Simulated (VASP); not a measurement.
**CuScO2 in VASP: a PBE single point**

Aim: gap, levels, forces and stress of CuScO2 (3R delafossite) at fixed geometry. Runs: PBE. The results are then set beside those of the unnamed code for the same cell. This is a trial cell built on a prototype, not taken from a measured structure, and it needn't be the compound's ground state.

The runs shown are made with VASP 6.6.1. PAW datasets, plane waves. Spin-unpolarised throughout. Whether this structure exists isn't addressed.

## Step 1: Starting point

The cell comes from an earlier relaxation with r2SCAN in another program, then strained, with the atoms relaxed again.

The symmetry is R-3m (No. 166, trigonal); conventional cell a = 3.216 Å, c = 17.031 Å, 12.71 Å³ an atom. Around Cu lie 2 O at 1.82 Å; around Sc lie 6 O at 2.12 Å; around O lie 1 Cu at 1.82 Å and 3 Sc at 2.12 Å.

Structure file:

```cif
data_structure
_symmetry_space_group_name_H-M 'R-3m:H'
_symmetry_Int_Tables_number 166
_cell_length_a 3.2159
_cell_length_b 3.2159
_cell_length_c 17.0306
_cell_angle_alpha 90.000
_cell_angle_beta 90.000
_cell_angle_gamma 120.000
_cell_volume 152.53
loop_
_atom_site_label
_atom_site_type_symbol
_atom_site_symmetry_multiplicity
_atom_site_Wyckoff_symbol
_atom_site_fract_x
_atom_site_fract_y
_atom_site_fract_z
_atom_site_occupancy
Cu1 Cu 3 a 0.00000 0.00000 0.00000 1
Sc1 Sc 3 b 0.66667 0.33333 0.83333 1
O1 O 6 c 0.33333 0.66667 0.77363 1
```

## Step 2: PBE

The input, INCAR:

```
ENCUT = 520.000000
SIGMA = 0.020000
EDIFF = 1.00e-07
GGA = PE
PREC = Accurate
IBRION = -1
ISIF = 2
ISMEAR = -1
NBANDS = 25
NELM = 120
NSW = 0
LASPH = .TRUE.
LCHARG = .FALSE.
LWAVE = .FALSE.
LREAL = .FALSE.
```

The input, KPOINTS:

```
KPOINTS created by Atomic Simulation Environment
0
Gamma
10 10 10
0 0 0
```

The input, KPOINTS_OPT:

```
special points
9
Reciprocal
0.0000000000 0.0000000000 0.0000000000 1
0.5000000000 0.5000000000 0.5000000000 1
0.8155052951 0.1844947049 0.5000000000 1
0.5000000000 -0.1844947049 0.1844947049 1
0.5000000000 0.0000000000 0.0000000000 1
0.3422473525 -0.3422473525 0.0000000000 1
0.6577526475 0.0000000000 0.3422473525 1
0.5000000000 0.0000000000 0.5000000000 1
0.0000000000 0.0000000000 0.5000000000 1
```

The input, POSCAR:

```
Cu Sc O
 1.0000000000000000
     1.6079294804549185    0.9283385183785823    5.6768701751138764
    -1.6079294804549185    0.9283385183785823    5.6768701751138764
     0.0000000000000000   -1.8566770367571646    5.6768701751138764
 Cu  Sc  O
   1   1   2
Cartesian
  0.0000000000000000  0.0000000000000000  0.0000000000000000
  0.0000000000000000  0.0000000000000000  8.5153052626708146
 -0.0000000000000000  0.0000000000000000  1.8215904435127541
 -0.0000000000000001 -0.0000000000000001 15.2090200818288750
```

Potentials: the recommended PBE PAW datasets, 34 valence electrons in the neutral cell.

The run is started by

```bash
$ mpirun -np 1 vasp_std
```

Printed to the terminal (iteration lines stand in OSZICAR):

```text
POSCAR found type information on POSCAR CuScO
 POSCAR found :  3 types and       4 ions
 LDA part: xc-table for (Slater+PW92), standard interpolation
 POSCAR, INCAR and KPOINTS ok, starting setup
 FFT: planning ... GRIDC
 FFT: planning ... GRID_SOFT
 FFT: planning ... GRID
 WAVECAR not read
 entering main loop
 Start KPOINTS_OPT (optional k-point list driver)
k-point batch [1-9\9]
```

OSZICAR:

```text
N       E                     dE             d eps       ncg     rms          rms(c)
DAV:   1     0.419058722683E+03    0.41906E+03   -0.16697E+04  5904   0.175E+03
DAV:   2     0.204785198773E+02   -0.39858E+03   -0.38039E+03  5840   0.467E+02
DAV:   3    -0.350348939074E+02   -0.55513E+02   -0.53506E+02  8809   0.181E+02
DAV:   4    -0.368839095831E+02   -0.18490E+01   -0.18380E+01  8390   0.347E+01
DAV:   5    -0.369028103142E+02   -0.18901E-01   -0.18889E-01  8816   0.368E+00    0.200E+01
DAV:   6    -0.314067406025E+02    0.54961E+01   -0.42058E+01  9674   0.108E+02    0.111E+01
DAV:   7    -0.293845402184E+02    0.20222E+01   -0.92033E+00  6737   0.105E+02    0.508E+00
DAV:   8    -0.294036491181E+02   -0.19109E-01   -0.15623E+00  8793   0.121E+01    0.290E+00
DAV:   9    -0.293807876044E+02    0.22862E-01   -0.17067E-01  8768   0.638E+00    0.905E-01
DAV:  10    -0.293697461606E+02    0.11041E-01   -0.49749E-02  7420   0.487E+00    0.241E-01
DAV:  11    -0.293702145034E+02   -0.46834E-03   -0.52790E-03  9658   0.125E+00    0.119E-01
DAV:  12    -0.293701654264E+02    0.49077E-04   -0.59270E-04  8831   0.346E-01    0.318E-02
DAV:  13    -0.293701713943E+02   -0.59680E-05   -0.16351E-04  7987   0.354E-01    0.196E-02
DAV:  14    -0.293701658499E+02    0.55445E-05   -0.39267E-05  7699   0.161E-01    0.253E-03
DAV:  15    -0.293701659311E+02   -0.81178E-07   -0.26566E-06  8055   0.154E-02    0.177E-03
DAV:  16    -0.293701657717E+02    0.15932E-06   -0.14744E-07  5334   0.615E-03    0.118E-03
DAV:  17    -0.293701658098E+02   -0.38016E-07   -0.41401E-08  3119   0.422E-03
   1 F= -.29370166E+02 E0= -.29370166E+02  d E =-.898970E-12
       N       E                     dE             ncg
DAV:   1     0.705297198900E+04   -0.87900E+04      466
DAV:   2     0.370032062030E+04   -0.33527E+04      450
DAV:   3     0.330088840898E+04   -0.39943E+03      626
DAV:   4     0.328549500817E+04   -0.15393E+02      571
DAV:   5     0.328520075002E+04   -0.29426E+00      625
DAV:   6     0.328519022790E+04   -0.10522E-01      599
DAV:   7     0.328519011339E+04   -0.11450E-03      655
DAV:   8     0.328519011102E+04   -0.23778E-05      542
DAV:   9     0.328519011098E+04   -0.34535E-07      409
```

The lines after F= are the extra pass for the points of KPOINTS_OPT, at fixed density; their E is not a total energy.

OUTCAR, selected sections:

```text
k-points           NKPTS =    116   k-points in BZ     NKDIM =    116   number of bands    NBANDS=     25

   NELECT =      34.0000    total number of electrons

   dimension x,y,z NGX =    48 NGY =   48 NGZ =   48
   dimension x,y,z NGXF=    96 NGYF=   96 NGZF=   96

  energy-cutoff  :      520.00
  volume of cell :       50.84
      direct lattice vectors                 reciprocal lattice vectors
     1.607929480  0.928338518  5.676870175     0.310958911  0.179532211  0.058717801
    -1.607929480  0.928338518  5.676870175    -0.310958911  0.179532211  0.058717801
     0.000000000 -1.856677037  5.676870175     0.000000000 -0.359064422  0.058717801

 k-points in reciprocal lattice and weights: KPOINTS created by Atomic Simulation Env
   0.00000000  0.00000000  0.00000000       0.001
   0.10000000  0.00000000  0.00000000       0.006
   0.20000000  0.00000000  0.00000000       0.006
   0.30000000  0.00000000  0.00000000       0.006
   0.40000000  0.00000000  0.00000000       0.006
   0.50000000  0.00000000  0.00000000       0.003
   0.10000000  0.10000000  0.00000000       0.006
   0.20000000  0.10000000  0.00000000       0.012
[... 108 more k-points ...]

 E-fermi :   4.2384

 k-point     1 :       0.0000    0.0000    0.0000
  band No.  band energies     occupation
      1     -44.9651      2.00000
      2     -23.7680      2.00000
      3     -23.3956      2.00000
      4     -23.3956      2.00000
      5     -14.9059      2.00000
      6     -13.6042      2.00000
      7      -2.8184      2.00000
      8      -0.6673      2.00000
      9      -0.6673      2.00000
     10       0.6498      2.00000
     11       0.9489      2.00000
     12       1.6781      2.00000
     13       1.6781      2.00000
     14       2.4544      2.00000
     15       2.4544      2.00000
     16       2.8441      2.00000
     17       2.8441      2.00000
     18       6.3381      0.00000
     19       7.1888      0.00000
     20       7.1888      0.00000
     21       8.0844      0.00000
     22      10.3074      0.00000
     23      10.3074      0.00000
     24      10.8130      0.00000
     25      13.1711      0.00000

 k-point     2 :       0.1000    0.0000    0.0000
  band No.  band energies     occupation
      1     -44.9591      2.00000
      2     -23.7522      2.00000
      3     -23.4598      2.00000
      4     -23.4059      2.00000
      5     -14.8059      2.00000
      6     -13.6512      2.00000
      7      -2.7013      2.00000
      8      -0.8347      2.00000
      9      -0.6079      2.00000
     10       0.7588      2.00000
     11       0.8476      2.00000
     12       1.5421      2.00000
     13       1.6420      2.00000
     14       2.4409      2.00000
     15       2.4982      2.00000
     16       2.8662      2.00000
     17       2.8819      2.00000
     18       6.4824      0.00000
     19       7.1645      0.00000
     20       7.3295      0.00000
     21       8.0752      0.00000
     22       9.8646      0.00000
     23      10.2752      0.00000
     24      11.4752      0.00000
     25      13.3342      0.00000

 k-point     3 :       0.2000    0.0000    0.0000
  band No.  band energies     occupation
      1     -44.9435      2.00000
      2     -23.7138      2.00000
      3     -23.6191      2.00000
      4     -23.4326      2.00000
      5     -14.5506      2.00000
      6     -13.7698      2.00000
      7      -2.3876      2.00000
      8      -1.0785      2.00000
      9      -0.4503      2.00000
     10       0.2253      2.00000
     11       0.9719      2.00000
     12       1.2255      2.00000
     13       1.8008      2.00000
     14       2.4433      2.00000
     15       2.6044      2.00000
     16       2.9546      2.00000
     17       2.9767      2.00000
     18       6.7920      0.00000
     19       7.1279      0.00000
     20       7.6647      0.00000
     21       8.0224      0.00000
     22       9.5329      0.00000
     23      10.2082      0.00000
     24      12.4045      0.00000
     25      13.6701      0.00000

[... the tables of k-points 4 to 116 left out ...]

  Total        1.1820800      1.1820800      1.9634455      0.0000000      0.0000000      0.0000000
  in kB       37.2497951     37.2497951     61.8722404      0.0000000      0.0000000      0.0000000
  external PRESSURE =      45.4572769 kB  Pullay stress =       0.0000000 kB

 POSITION                                       TOTAL-FORCE (eV/Angst)
 -----------------------------------------------------------------------------------
      0.00000      0.00000      0.00000         0.000000     -0.000000     -0.000000
      0.00000      0.00000      8.51531        -0.000000      0.000000     -0.000000
      0.00000      0.00000      1.82159        -0.000000      0.000000      0.106671
      0.00000      0.00000     15.20902        -0.000000      0.000000     -0.106671
 -----------------------------------------------------------------------------------
    total drift:                               -0.000000      0.000000     -0.000000

  FREE ENERGIE OF THE ION-ELECTRON SYSTEM (eV)
  ---------------------------------------------------
  free  energy   TOTEN  =       -29.3701658098 eV

  energy  without entropy=      -29.3701658098  energy(sigma->0) =      -29.37016581
```

Hardware: 1 MPI rank of Intel Xeon Platinum 8488C, shared host.

The levels at the points of KPOINTS_OPT are read from vasprun.xml.

Band energies at the special points (eV, zero at the top of v, the last band that the electrons fill by count):

```
point    v−1      v     c   c+1
    Γ  -0.93  -0.93  2.57  3.42
    T  -0.25  -0.25  3.39  3.39
  H_2  -0.59  -0.05  3.20  4.01
  H_0  -0.59  -0.05  3.20  4.01
    L  -0.51   0.00  2.25  3.73
  S_0  -0.58  -0.05  3.17  4.05
  S_2  -0.58  -0.05  3.17  4.05
```

PBE gives a direct gap of 2.25 eV at L. Pressure: 4.55 GPa, and the largest force is 0.107 eV/Å, on atom 3 (O).

## Step 3: Results

| level | gap (eV) | pressure (GPa) | largest force (eV/Å) | unnamed code: gap (eV) | unnamed code: pressure (GPa) | unnamed code: force (eV/Å) |
| --- | --- | --- | --- | --- | --- | --- |
| PBE | 2.25 | 4.55 | 0.107 | 2.23 | 3.50 | 0.096 |

Forces up to 0.11 eV/Å (PBE) show atoms off their equilibrium places at that level. The two programs agree on the gap within 0.03 eV. Datasets and cutoffs are each program's own. VASP's cell holds 34 valence electrons and the unnamed code's 42.

Timing: the PBE single point behind this (4 atoms in its input) took 7.2 min of wall time on one MPI rank of Intel Xeon Platinum 8488C. The machine was shared with other jobs.
